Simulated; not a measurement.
# What DFT gives for Rb$_{2}$S

```
CELL_PARAMETERS angstrom
3.13768 5.43463 0.00000
-3.13768 5.43463 0.00000
0.00000 0.00000 8.65433
ATOMIC_POSITIONS crystal
Rb 0.00000 0.00000 0.00000
Rb 0.00000 0.00000 0.50000
S 0.33330 0.33340 0.25000
S 0.66660 0.66670 0.75000
Rb 0.66670 0.66660 0.25000
Rb 0.33340 0.33330 0.75000
```

The numbers come from plane-wave PAW DFT: PBEsol, no spin polarisation, 420 eV, 6×6×4 Γ-centred k points, fermi-dirac occupations (width 0.1163 eV). Nothing was relaxed.

(1) What is the formation energy?

(2) Is the cell too large or too small?

(3) Which element gives electrons and which takes them?

(4) Metal or insulator? Give the gap.

(5) What do density and ELF say about some of the short contacts?

(6) What is the character of the valence top and the conduction bottom?

Origin: a known structure type with other elements, at an estimated volume, so it need not be a known compound.

Results:

(1) -0.70 eV an atom against the elements' usual phases (free molecules for gases, crystals otherwise, with no correction for O₂ or N₂), so it is bound against them; other compounds may still compete. Relaxing would lower it.

(2) The pressure is -3.3 GPa (compression positive), so with the atoms held at these fractions the cell would first shrink. The principal stresses -4.0, -4.0, -2.0 GPa differ, so its shape would change too.

(3) Bader charges in e: Rb +0.77, S -1.54. In the mean Rb gives up most and S takes most.

(4) The gap is 0.74 eV, direct at the points sampled. A semilocal functional usually gives too small a gap.

(5) S–Rb at 3.62 Å: least valence density 0.06 e/Å³ and ELF 0.06 there, a closed-shell (ionic or weak) contact. Rb–Rb at 4.22 Å: least valence density 0.01 e/Å³ and ELF 0.01 there, so no covalent bond. These are pseudo-fields; inside the PAW spheres they differ from the all-electron ones.

(6) Within 0.7 eV of the edges, the states project mainly on S p (91 %) below the gap and on Rb s (70 %) and S p (17 %) above it.

Run time: the run behind this (6 atoms in its input) took 53 s (wall time) on one thread (processor not recorded). The program was a development build.
